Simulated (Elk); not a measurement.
A metal with nuclear charge 46.55 (Pd–Ag)

The nuclei carry fractional charges, and the cell as many electrons: an alchemical model of alloying.

Elk 11.2.3 (with local patches), all-electron APW+lo, PBE, scalar-relativistic bands, R·Kmax = 7.5, lmax = 8, energies extrapolated to zero smearing, Fermi–Dirac smearing of 0.082 eV, spheres of 2.55 bohr, meshes bcc 16×16×16, fcc 16×16×16, hcp 15×15×8; all structures at 17.56 Å³/atom, hcp at c/a = 1.62. For eight real non-magnetic metals such differences agreed with a second LAPW code within 2 meV/atom on the same meshes, but the meshes themselves leave up to 10 meV/atom. N(EF) comes from the interpolated density of states. The volume was set, not relaxed.

(1) Which structure is lowest at this volume?

Results:

(1) fcc, 14 meV/atom below hcp:

| structure | E − E(bcc, no spin) (meV/atom) | N(EF), interpolated DOS (states/eV/atom) |
| --- | --- | --- |
| bcc | 0.0 | 0.25 |
| fcc | -36.8 | 0.25 |
| hcp | -22.8 | 0.27 |

Run times: 3 timed runs behind this needed 16 to 39 s of wall time each, on one thread of Arm Neoverse V1. Launch command: `OMP_NUM_THREADS=1 elk`. The hosts were shared with other jobs.
